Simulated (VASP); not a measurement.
Wanted: the native input for a VASP 6.6.1 run.

* Task: band structure
* Functional: BLYP
* Potentials or basis: VASP PAW PBE potentials, release 64 (Hg, S)
* Cutoff: 520 eV
* k mesh: 8 × 8 × 5
* Occupations: fermi-dirac, width 0.05 eV
* Spin: no spin polarisation
* Further INCAR settings: ALGO = Normal; EDIFF = 1e-06; NBANDS = 16

The system is HgS.

```
CELL_PARAMETERS angstrom
3.64617 0.00000 0.00000
-1.82308 3.15767 0.00000
0.00000 0.00000 5.86498
ATOMIC_POSITIONS crystal
Hg 0.33333 0.66667 0.00000
S 0.66667 0.33333 0.50000
```

The cell was built by a generator and needn't be a form met in nature.

These files were run (other wordings do the same):

POSCAR

```
HgS
1.0
    3.6461656500      0.0000000000      0.0000000000
   -1.8230828300      3.1576720800      0.0000000000
    0.0000000000      0.0000000000      5.8649832200
Hg S
1 1
Direct
    0.3333333300      0.6666666700      0.0000000000
    0.6666666700      0.3333333300      0.5000000000
```

INCAR.step1

```
SYSTEM = HgS
  PREC = Accurate
  ENCUT = 520
  EDIFF = 1E-6
  ISMEAR = -1
  SIGMA = 0.05
  LREAL = .False.
  LASPH = .True.
  NELM = 80
  ALGO = Normal
  ISIF = 2
  LWAVE = .False.
  LCHARG = .True.
  GGA = B5
  ALDAX = 1.0
  AGGAX = 1.0
  AGGAC = 1.0
  ALDAC = 0.0
  NBANDS = 16
```

KPOINTS.step1

```
regular mesh
0
Gamma
  8 8 5
  0 0 0
```

INCAR.step2

```
SYSTEM = HgS
  PREC = Accurate
  ENCUT = 520
  EDIFF = 1E-6
  ISMEAR = 0
  SIGMA = 0.05
  LREAL = .False.
  LASPH = .True.
  NELM = 80
  ALGO = Normal
  ISIF = 2
  LWAVE = .False.
  LCHARG = .False.
  GGA = B5
  ALDAX = 1.0
  AGGAX = 1.0
  AGGAC = 1.0
  ALDAC = 0.0
  NBANDS = 16
  ICHARG = 11
```

KPOINTS.step2

```
path GMKGALHA,LM,KH
15
line-mode
reciprocal
 0.0000000000  0.0000000000  0.0000000000  G
 0.5000000000  0.0000000000  0.0000000000  M

 0.5000000000  0.0000000000  0.0000000000  M
 0.3333333333  0.3333333333  0.0000000000  K

 0.3333333333  0.3333333333  0.0000000000  K
 0.0000000000  0.0000000000  0.0000000000  G

 0.0000000000  0.0000000000  0.0000000000  G
 0.0000000000  0.0000000000  0.5000000000  A

 0.0000000000  0.0000000000  0.5000000000  A
 0.5000000000  0.0000000000  0.5000000000  L

 0.5000000000  0.0000000000  0.5000000000  L
 0.3333333333  0.3333333333  0.5000000000  H

 0.3333333333  0.3333333333  0.5000000000  H
 0.0000000000  0.0000000000  0.5000000000  A

 0.5000000000  0.0000000000  0.5000000000  L
 0.5000000000  0.0000000000  0.0000000000  M

 0.3333333333  0.3333333333  0.0000000000  K
 0.3333333333  0.3333333333  0.5000000000  H
```

Potentials or basis: VASP PAW PBE potentials, release 64 (Hg, S).

Run with:

```bash
$ cat potpaw_PBE.64/Hg/POTCAR potpaw_PBE.64/S/POTCAR > POTCAR
$ cp INCAR.step1 INCAR
$ cp KPOINTS.step1 KPOINTS
$ mpirun -np 1 vasp_std > vasp.out
$ cp INCAR.step2 INCAR
$ cp KPOINTS.step2 KPOINTS
$ mpirun -np 1 vasp_std > vasp.out
```

It gave:

```
Band gap along the path : none (metal or under the smearing width)
```

Caveat: the log is that of the step along the path at fixed density, whose energy, stress, charges and moments have no meaning; spin-orbit coupling is left out, which moves the levels of the heavy elements.

It took 2.3 min on 1 thread of Intel(R) Xeon(R) Platinum 8259CL CPU @ 2.50GHz (Skylake/Cascade Lake) (shared host), peak memory 0.28 GiB.
